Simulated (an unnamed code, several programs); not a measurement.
RbSnCl3 built on the cubic perovskite prototype, relaxed with r2SCAN in the unnamed code (plane waves, PAW): it is cubic, Pm-3m (No. 221); conventional cell a = 5.551 Å, 34.20 Å³ an atom. Rb has 12 Cl at 3.92 Å; Sn has 6 Cl at 2.78 Å; Cl has 2 Sn at 2.78 Å and 4 Rb at 3.92 Å. The cell was then scaled with its shape and fractional coordinates held. Spin-unpolarised throughout. Whether this structure exists isn't addressed.

| V (Å³/atom) | E (meV/atom) |
| --- | --- |
| 32.152 | 11.11 |
| 33.178 | 2.67 |
| 34.205 | 0.00 |
| 36.257 | 8.63 |

Q: Pass a cubic E = c₀ + c₁u + c₂u² + c₃u³, with u = V − 33.948 Å³, through these points.

A: c₀ = 0.17, c₁ = -1.287, c₂ = 2.442, c₃ = -0.1292 (meV and Å³).

Q: Where is the minimum, and what bulk modulus follows?

A: dE/du = 0 at u = +0.269, so V₀ = 34.22 Å³. B = V₀ d²E/dV² = 34.22 × (2c₂ + 6c₃u) = 34.22 × 4.676 = 160 meV/Å³, and 1 meV/Å³ is 0.16022 GPa: 26 GPa. A third-order Birch-Murnaghan fit to all five points gives 34.22 Å³ and 25 GPa.

Q: Predict the energy and the pressure at the withheld volume, 35.231 Å³.

A: With u = +1.283: E ≈ 2.27 meV and P = −dE/dV ≈ -0.70 GPa. The run gives 2.24 meV and, from its stress, -0.69 GPa.

Run times: 5 of the runs behind this (r2SCAN single point; inputs of 5 atoms) took 3.6 to 4.4 s of wall time each (median 4.2 s), on 2 threads of Arm Neoverse V2. Launch command: `dft run input.yaml --threads 2 --pin off --max-ram 3686MiB --backend cpu --events-out ev --progress --plain --runs-dir out`. The hosts were shared, and the unnamed code was a development build.
